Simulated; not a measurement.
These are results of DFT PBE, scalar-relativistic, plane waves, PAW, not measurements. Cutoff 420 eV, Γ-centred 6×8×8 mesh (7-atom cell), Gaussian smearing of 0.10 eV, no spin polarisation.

Formation energies are uncorrected and count from the elements' standard states at the same level.

Question: Suggest a trial structure for an orthorhombic metal that holds Ta and 2 more elements, with a formation energy near −1.93 eV/atom and a density near 7.67 g/cm³, in a cell of 7 atoms.

Answer: Ta₂NbO₄, space group Amm2 (No. 38). Around Ta lie 4 O at 2.04–2.05 Å, 1 Ta at 2.68 Å, 2 Ta at 3.12 Å and 2 Nb at 3.14 Å; Nb is surrounded by 4 O at 2.02 Å and 4 Ta at 3.14 Å; O has 1 Nb at 2.02 Å and 2 Ta at 2.04–2.05 Å.

```cif
data_structure
_symmetry_space_group_name_H-M 'P 1'
_symmetry_Int_Tables_number 1
_cell_length_a 5.1335
_cell_length_b 4.7403
_cell_length_c 4.7403
_cell_angle_alpha 103.326
_cell_angle_beta 90.000
_cell_angle_gamma 90.000
_cell_volume 112.25
loop_
_atom_site_label
_atom_site_type_symbol
_atom_site_fract_x
_atom_site_fract_y
_atom_site_fract_z
_atom_site_occupancy
Ta1 Ta 0.50000 0.49735 0.13649 1
Ta2 Ta 0.50000 0.13649 0.49735 1
Nb1 Nb 0.00000 0.52126 0.52126 1
O1 O 0.74691 0.38569 0.78763 1
O2 O 0.25309 0.78763 0.38569 1
O3 O 0.74691 0.78763 0.38569 1
O4 O 0.25309 0.38569 0.78763 1
```

| Item | Value |
| --- | --- |
| Volume per atom | 16.04 Å³ |
| Density | 7.67 g/cm³ |
| Energy over the elements | −1.93 eV/atom |
| Gap on the 6×8×8 mesh of the 7-atom cell | 0 eV (a metal) |

The cell was found from a structure generator's guess, not taken from experiment. Other answers may fit too; this one was computed.

These runs have no spin–orbit coupling, which can matter for Ta. An odd number of electrons in the primitive cell allows no gap without spin; a larger cell or a magnetic state could open one. A later test with randomly moved atoms came back to the same energy, though modes that don't fit the test's cell weren't probed.

Timing: 5 of the runs behind this (inputs of 7 atoms; 1 unconverged or failed) lasted 39 s to 3 min of wall time each (median 72 s), on one thread of AMD EPYC 7R43 (Zen 3). Of these: PBE single point (2 runs), 39 to 46 s each; PBE cell relaxation (2 runs), 72 s to 3 min each. Launch command: `dft run input.yaml --threads 1 --pin off --max-ram 2560MiB --backend cpu --events-out ev --progress --plain --runs-dir out`. This isn't a like-for-like benchmark. The hosts were shared, so the times are rough. The program was a development build.
